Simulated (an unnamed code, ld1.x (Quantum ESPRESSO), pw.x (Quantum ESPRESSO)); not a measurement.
Equation-of-state test of one PAW potential (Au)

* Element: Au (Z = 79)
* Generator: ld1.x (Quantum ESPRESSO) 7.5
* Type: PAW
* Functional: LDA (PW92)
* Relativity: scalar-relativistic
* Frozen core: [Kr] 4d10 4f14 5s2
* Valence charge: 17
* Reference configuration: 5p6 5d10 6s1 6p0
* Partial waves: 6s (bound): rcut 2.00, rcutus 2.70 bohr; 6s channel at 3.5 Ry: rcut 2.00, rcutus 2.70 bohr; 5p (bound): rcut 1.55, rcutus 1.70 bohr; 6p (bound, empty): rcut 1.55, rcutus 1.70 bohr; 5d (bound): rcut 1.30, rcutus 1.80 bohr; 5d channel at 4.25 Ry: rcut 1.30, rcutus 1.80 bohr
* Local potential: all-electron potential smoothed inside 2.50 bohr (lloc = -1)
* Core correction: Bessel-smoothed model core inside 0.95 bohr
* Augmentation charge: BESSEL, radius 1.40 bohr

Atomic tests: cutoffs needed: 40 Ry and 80 Ry (the cutoffs (Ry, on a coarse ladder) from which the occupation-weighted sum of valence levels, in a spherical-Bessel basis at the reference potential, stays within 10 and 1 mRy of its value at 400 Ry); ghost test: no extra level below or beside the all-electron valence levels (s, p, d, f tested) (spherical-Bessel basis up to 400 Ry, 20 bohr box); configuration tests: test run stopped at test 3 of 9 (negative rho), 1 before it not solved.

Crystal test: sc Au in pw.x 7.5, no spin, 12³ k-points, Fermi–Dirac smearing 0.01 Ry, cutoffs 100/800 Ry. The reference is all-electron LAPW (unnamed code) with the same functional, mesh and smearing; V0 and B0 come from Birch–Murnaghan fits to the pressures at five volumes. Errors are pseudo minus all-electron; Δ is the rms difference of the E(V) curves that follow from these fits, minima aligned, over ±6 % about the mean V0. Mesh and smearing are coarse, so the numbers serve the comparison and aren't converged zero-temperature values; the lattice is a test structure that the element need not adopt.

```json
{"V (Å³/atom)": "18.032", "P all-electron (GPa)": "8.71", "P pseudo (GPa)": "10.88"}
{"V (Å³/atom)": "18.506", "P all-electron (GPa)": "3.96", "P pseudo (GPa)": "5.86"}
{"V (Å³/atom)": "18.981", "P all-electron (GPa)": "-0.06", "P pseudo (GPa)": "1.58"}
{"V (Å³/atom)": "19.456", "P all-electron (GPa)": "-3.47", "P pseudo (GPa)": "-2.03"}
{"V (Å³/atom)": "19.930", "P all-electron (GPa)": "-6.35", "P pseudo (GPa)": "-5.08"}
```

All-electron: a0 = 2.667 Å (V0 = 18.97 Å³/atom), B0 = 148.3 GPa.

Pseudopotential: mean pressure error (GPa): +1.68; a0 (Å): 2.677; a0 error (%): +0.36; B0 error (%): -0.4; Δ (meV/atom): 6.8. The largest radius (2.70 bohr) exceeds half the bond length (2.52 bohr), so the spheres overlap, which is one possible source of error among others. Atomic configuration tests: test run stopped at test 3 of 9 (negative rho), 1 before it not solved.

Task: At the middle volume, how do free energy and pressure move when the wave cutoff is lowered (ecutrho held at 800 Ry)?

Result:

```json
{"cutoff (Ry)": "45", "shift of F (meV/atom)": "+86.3", "shift of P (GPa)": "-2.80"}
{"cutoff (Ry)": "60", "shift of F (meV/atom)": "+18.0", "shift of P (GPa)": "-0.14"}
{"cutoff (Ry)": "80", "shift of F (meV/atom)": "+3.4", "shift of P (GPa)": "-0.18"}
```

The 8 pw.x runs together took about 4.3 min on one core of a shared server CPU.
